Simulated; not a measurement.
# Zr3Si (antiAuCu3): a single-point run

Aim: a sound single-point run of Zr3Si (antiAuCu3). The structure is shown as the input types it.

Method: DFT PBE, scalar-relativistic, plane waves, PAW.

2 further runs of the same task are left out: 1 for a known fault of the program, 1 that didn't finish. Runs told in other sessions of the task aren't counted.

## (1) The starting structure

It takes space group Pm-3m (No. 221, cubic). The conventional cell has a = 4.308 Å, b = 4.308 Å, c = 4.308 Å, α = 90.00°, β = 90.00°, γ = 90.00°. Around Zr (site symmetry 4/mmm) lie 8 Zr at 3.05 Å and 4 Si at 3.05 Å. Around Si (site symmetry m-3m) lie 12 Zr at 3.05 Å.

Coordinates:

```
Zr Si
1.0
     4.30827    0.00000    0.00000
     0.00000    4.30827    0.00000
     0.00000    0.00000    4.30827
Zr Si
3 1
Direct
  0.00000 0.50000 0.50000
  0.50000 0.50000 0.00000
  0.50000 0.00000 0.50000
  0.00000 0.00000 0.00000
```

## (2) Running it

input.yaml reads:

```yaml
crystal:
  lattice:
    - [4.3082686465, 0.0, 0.0]
    - [0.0, 4.3082686465, 0.0]
    - [0.0, 0.0, 4.3082686465]
  atoms:
    - { symbol: Zr, position: [0.0, 0.5, 0.5] }
    - { symbol: Zr, position: [0.5, 0.5, 0.0] }
    - { symbol: Zr, position: [0.5, 0.0, 0.5] }
    - { symbol: Si, position: [0.0, 0.0, 0.0] }
basis:
  ecutwfc: 420
  ecutrho_ratio: 2
kpoints:
  mp_grid: { grid: [8, 8, 8] }
hamiltonian:
  xc: pbe
scf:
  occupations: { method: gaussian, width: 0.05 }
  max_iter: 80
output:
  forces: true
  stress: true
```

On the command line:

```console
> dft run input.yaml --threads 2 --pin off --max-ram 2662MiB --backend cpu --events-out ev --progress --plain --runs-dir out
```

Q: Will this input give a usable result? If not, why, and what should change?

The run converged and reported no error, with warnings (cutoff below recommended). Its log warns: «basis.ecutrho_ratio = 2 (ecutrho = 840 eV) is below the records' recommended 1680 eV»

The suspect setting: basis.ecutrho_ratio is 2. The risk: density grid too coarse. It still converged here, which does not make the setting sound.

To check: set basis.ecutrho_ratio to 4.

Time and hardware: of two timed runs behind this (inputs of 4 atoms), the shorter needed 1.1 s of wall time and the longer 1.6 s, on 2 threads of Intel Xeon Platinum 8488C (Sapphire Rapids). Of these: PBE single point, 1.1 s. The hosts were shared, so the times are rough. The program was a development build.
